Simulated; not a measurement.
Method: DFT PBE, scalar-relativistic, plane waves, PAW. Settings: cutoff 420 eV, Γ-centred meshes spaced at most about 0.3 Å⁻¹, and about 0.25 Å⁻¹ or finer for metals (2π included), Gaussian smearing. No spin polarisation.

All energies are static (0 K, no zero-point motion).

Compare these two cells of SrAl₂O₂, each relaxed at this level.

A.

```
CELL_PARAMETERS angstrom
-1.76545 1.76545 7.05080
1.76545 -1.76545 7.05080
1.76545 1.76545 -7.05080
ATOMIC_POSITIONS crystal
Sr 0.00000 0.00000 0.00000
Al 0.69048 0.69048 0.00000
Al 0.30952 0.30952 0.00000
O 0.75000 0.25000 0.50000
O 0.25000 0.75000 0.50000
```

B.

```
CELL_PARAMETERS angstrom
5.04825 0.00000 0.00000
-2.52413 4.37192 0.00000
0.00000 0.00000 3.63272
ATOMIC_POSITIONS crystal
Sr 0.00000 0.00000 0.50000
Al 0.33333 0.66667 0.00000
Al 0.66667 0.33333 0.00000
O 0.33333 0.66667 0.50000
O 0.66667 0.33333 0.50000
```

Task: Which form is favoured at zero pressure, and by what margin per atom?

Result: A is lower, by 197 meV/atom. A has space group I4/mmm (No. 139), 17.6 Å³/atom and no gap on its mesh; B has space group P6/mmm (No. 191), 16.0 Å³/atom and no gap. Counting O atoms around Al and Sr (those within 1.25 times the shortest such distance or 1.15 times the sum of covalent radii; the shortest distance is added where it is long for a bond), A has Sr 8 from 3.9 Å, Al 4 and B has Sr 6, Al 2. The lower one is the more open, so pressure narrows the difference. In A, Sr is surrounded by 4 Sr at 3.53 Å, 8 Al at 3.67 Å and 8 O at 3.94 Å; Al is surrounded by 4 O at 1.95 Å, 4 Al at 3.01 Å, 4 Al at 3.53 Å and 4 Sr at 3.67 Å; O is surrounded by 4 Al at 1.95 Å, 4 O at 2.50 Å, 4 O at 3.53 Å and 4 Sr at 3.94 Å. In B, Sr is surrounded by 6 O at 2.91 Å and 12 Al at 3.43 Å; Al is surrounded by 2 O at 1.82 Å, 3 Al at 2.91 Å, 6 Sr at 3.43 Å and 6 O at 3.43 Å; around O lie 2 Al at 1.82 Å, 3 Sr at 2.91 Å and 3 O at 2.91 Å. Both come from invented guesses. Shaken at random and relaxed again, B falls into a cell with space group Cmmm (No. 65), 230 meV/atom lower and the lowest form computed, so it is a saddle point or a shallow minimum.

A magnetic state wasn't ruled out in cells without spin, among them I4/mmm, P6/mmm. Cells without such a test can be saddle points. Some types were kept out of the candidates beforehand, so the set may lack a known form.
